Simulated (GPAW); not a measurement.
CeN:

```
CELL_PARAMETERS angstrom
0.00000 2.50550 2.50550
2.50550 0.00000 2.50550
2.50550 2.50550 0.00000
ATOMIC_POSITIONS crystal
Ce 0.50000 0.50000 0.50000
N 0.00000 0.00000 0.00000
```

The cell was built by a generator and isn't the measured one.

* Program: GPAW 26.7.0
* Task: relaxation of cell and atoms
* Functional: LDA
* Potentials or basis: the program's PAW data sets (release 1.2.1) made for this functional
* Cutoff: 800 eV
* Basis: pw
* k mesh: 7 × 7 × 7
* Occupations: fermi-dirac, width 0.05 eV
* Spin: collinear spin, ferromagnetic start
* Starting moments: [1.0, 0.0] μB

At the start: pressure -4.9 GPa; volume 15.73 Å³/atom.

Question: Where does the relaxation end?

Answer: Over 3 steps the energy falls by 6.4 meV/atom and the volume is 15.26 Å³/atom (-3.0 %); space group Fm-3m (No. 225, to 0.05 Å); moment 0.00 μB per cell.

Step by step:
```csv
step,energy change (eV),largest force (eV/Å),pressure (GPa),volume (Å³)
1,0.0000,0.0000,-4.92,31.46
2,-0.0078,0.0000,-3.27,31.13
3,-0.0128,0.0000,0.13,30.52
```

Final structure:
```
Ce N
1.0
     0.00000    2.48039    2.48039
     2.48039    0.00000    2.48039
     2.48039    2.48039    0.00000
Ce N
1 1
Direct
  0.50000 0.50000 0.50000
  0.00000 0.00000 0.00000
```

Caveat: one-centre terms of the f shell are cut off; the magnetic or orbital state may not be the lowest; each step starts from the last one's moments, so a moment once lost doesn't come back; the real-space grid changes only in steps as the cell moves; without U or exact exchange the f levels are misplaced, which can shift volumes.

The LDA cell relaxation behind this (2 atoms in its input) took 85 s on one thread of Arm Neoverse V2. The host was shared with other jobs.
